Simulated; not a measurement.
## Band table of ScBi

```yaml
crystal:
  lattice:
    - [0.00000, 3.01538, 3.01538]
    - [3.01538, 0.00000, 3.01538]
    - [3.01538, 3.01538, 0.00000]
  atoms:
    - { symbol: Sc, position: [0.00000, 0.00000, 0.00000] }
    - { symbol: Bi, position: [0.50000, 0.50000, 0.50000] }
```

Atoms are numbered in the order listed.

The cell was built from the rocksalt type and relaxed in the same program, and has space group Fm-3m; it needn't be a known or the stable phase.

No spin–orbit coupling, which matters for the heavy atoms here.

Method: DFT, PBE, all-electron LAPW, scalar-relativistic.

The runs use a Γ-centred 10×10×10 k mesh, Fermi–Dirac smearing of 0.05 eV, basis error target 0.25 meV/atom, no spin polarisation.

Path points, in fractions of the reciprocal vectors: Γ (0.000, 0.000, 0.000), X (0.500, 0.000, 0.500), U (0.625, 0.250, 0.625), K (0.375, 0.375, 0.750), L (0.500, 0.500, 0.500), W (0.500, 0.250, 0.750). Levels in eV from the Fermi level; bands 21 to 27, counted from the lowest band of the run. The gap is zero.

```
# k(1/Å) point b21 b22 b23 b24 b25 b26 b27
0.000 Γ -11.67 0.64 0.64 0.64 0.99 0.99 1.15
0.130 - -11.62 0.03 0.37 0.37 0.58 1.00 1.42
0.260 - -11.49 -1.06 -0.02 -0.02 0.44 1.04 1.78
0.391 - -11.28 -1.99 -0.36 -0.36 0.24 1.11 2.02
0.521 - -11.03 -2.72 -0.62 -0.62 0.03 1.18 2.12
0.651 - -10.78 -3.22 -0.81 -0.81 -0.16 1.27 2.09
0.781 - -10.57 -3.50 -0.92 -0.92 -0.32 1.34 1.99
0.912 - -10.44 -3.62 -0.98 -0.98 -0.41 1.39 1.90
1.042 X -10.39 -3.65 -1.00 -1.00 -0.45 1.40 1.86
1.088 - -10.39 -3.64 -1.11 -1.01 -0.36 1.42 1.86
1.134 - -10.38 -3.62 -1.34 -1.04 -0.21 1.49 1.85
1.180 - -10.37 -3.60 -1.62 -1.09 -0.05 1.59 1.83
1.226 - -10.36 -3.55 -1.91 -1.15 0.09 1.73 1.81
1.272 - -10.35 -3.50 -2.20 -1.22 0.24 1.79 1.89
1.318 - -10.33 -3.44 -2.48 -1.29 0.37 1.75 1.92
1.364 - -10.32 -3.37 -2.75 -1.35 0.51 1.72 1.94
1.410 U -10.31 -3.28 -2.99 -1.42 0.65 1.67 1.96
1.490 - -10.31 -3.28 -3.03 -1.51 0.78 1.65 1.94
1.570 - -10.31 -3.35 -2.93 -1.69 0.97 1.60 1.87
1.649 - -10.31 -3.40 -2.80 -1.87 1.17 1.52 1.82
1.729 - -10.30 -3.42 -2.74 -1.95 1.31 1.42 1.80
1.809 - -10.31 -3.40 -2.80 -1.87 1.17 1.52 1.82
1.889 - -10.31 -3.35 -2.93 -1.69 0.97 1.60 1.87
1.968 - -10.31 -3.28 -3.03 -1.51 0.78 1.65 1.94
2.048 K -10.31 -3.28 -2.99 -1.42 0.65 1.67 1.96
2.186 - -10.33 -3.53 -2.96 -1.55 1.09 1.52 1.97
2.324 - -10.44 -3.71 -2.56 -1.58 1.35 1.46 1.85
2.463 - -10.65 -3.52 -2.07 -1.48 1.17 1.55 1.81
2.601 - -10.93 -2.97 -1.52 -1.24 1.00 1.39 1.75
2.739 - -11.22 -2.13 -0.92 -0.86 0.85 1.18 1.60
2.877 - -11.46 -1.09 -0.35 -0.30 0.73 0.98 1.47
3.015 - -11.62 0.03 0.28 0.30 0.66 0.86 1.35
3.153 Γ -11.67 0.64 0.64 0.64 0.99 0.99 1.15
3.266 - -11.64 0.20 0.42 0.42 0.75 0.75 1.12
3.379 - -11.53 -0.71 -0.08 -0.08 0.80 0.80 1.11
3.492 - -11.36 -1.68 -0.55 -0.55 0.91 0.91 1.14
3.604 - -11.14 -2.60 -0.94 -0.94 1.06 1.06 1.21
3.717 - -10.90 -3.40 -1.25 -1.25 1.21 1.21 1.33
3.830 - -10.67 -4.04 -1.48 -1.48 1.36 1.36 1.49
3.943 - -10.50 -4.46 -1.62 -1.62 1.47 1.47 1.67
4.056 L -10.43 -4.61 -1.67 -1.67 1.51 1.51 1.75
4.148 - -10.43 -4.57 -1.72 -1.66 1.49 1.51 1.74
4.240 - -10.41 -4.46 -1.87 -1.65 1.44 1.50 1.71
4.332 - -10.39 -4.28 -2.08 -1.64 1.40 1.46 1.70
4.424 - -10.36 -4.05 -2.32 -1.67 1.38 1.38 1.72
4.516 - -10.33 -3.75 -2.55 -1.77 1.31 1.39 1.76
4.608 - -10.30 -3.42 -2.74 -1.95 1.31 1.42 1.80
4.700 - -10.29 -3.09 -2.86 -2.20 1.38 1.45 1.81
4.792 W -10.28 -2.90 -2.90 -2.36 1.47 1.47 1.73
4.857 - -10.28 -3.08 -2.70 -2.32 1.30 1.59 1.73
4.922 - -10.30 -3.23 -2.48 -2.21 1.10 1.69 1.71
4.988 - -10.32 -3.36 -2.24 -2.04 0.86 1.69 1.76
5.053 - -10.34 -3.46 -1.98 -1.81 0.59 1.65 1.80
5.118 - -10.36 -3.54 -1.70 -1.54 0.29 1.60 1.83
5.183 - -10.38 -3.60 -1.42 -1.28 -0.01 1.52 1.85
5.248 - -10.39 -3.64 -1.15 -1.08 -0.29 1.44 1.86
5.313 X -10.39 -3.65 -1.00 -1.00 -0.45 1.40 1.86
```

The run behind this (2 atoms in its input) took 16 s of wall time on one thread (processor not recorded). The command was `dft run input.yaml --threads 1 --pin off --max-ram 2048MiB --backend cpu --events-out ev --progress --plain --runs-dir out`. The program was a development build.
